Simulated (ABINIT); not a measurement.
**TiO: single point with LDA**

The system is TiO.

```
Ti O
1.0
     3.00943    0.00000    0.00000
    -1.50472    2.60625    0.00000
     0.00000    0.00000    2.93706
Ti O
1 1
Direct
  0.98819 0.99342 0.96513
  0.68197 0.31057 0.48822
```

The cell comes from a database or a generator and needn't be the stable form of this composition.

The cell isn't the ideal one: atoms moved at random.

```
Program             : ABINIT 10.8.3 (patched build)
Task                : single point
Functional          : LDA
Potentials or basis : PseudoDojo NC SR LDA v0.4.1 standard
Cutoff              : 1314 eV
k mesh              : 8 × 8 × 7
Occupations         : fermi-dirac, width 0.05 eV
Spin                : no spin polarisation
```

```
Pressure                                              : -37.5 GPa
Largest force                                         : 0.518 eV/Å
Band gap on the k mesh                                : 0.12 eV, direct
Valence electrons inside the program's atomic spheres : Ti 9.49; O 6.12
```

Forces on the atoms (eV/Å):
```
Ti   0.406 -0.167  0.275
O   -0.406  0.167 -0.275
```

Stress tensor (GPa, compression positive):
```
-39.16   2.14   1.23
  2.14 -37.92  -0.55
  1.23  -0.55 -35.55
```

Levels at points of the mesh, in eV from the valence-band top:
```csv
k point,band 6,band 7,band 8,band 9,band 10,band 11,band 12,band 13
"(0.00, 0.00, 0.00)",-5.04,-5.02,-4.78,-2.22,0.34,1.32,1.61,1.73
"(0.50, 0.00, 0.00)",-7.76,-5.35,-4.98,-1.75,1.27,1.41,2.05,2.34
"(0.00, 0.50, 0.00)",-7.79,-5.41,-4.98,-1.73,1.27,1.40,2.16,2.33
"(0.50, 0.50, 0.00)",-7.92,-5.62,-4.79,-1.92,1.36,1.39,2.25,2.55
```

It took 3.6 min on 1 thread of Arm Neoverse V2, on a shared host, peak memory 0.17 GiB.

Caveat: the cell as given lies far from equilibrium; an odd mesh through Γ misses points on the zone boundary, where band edges often lie.
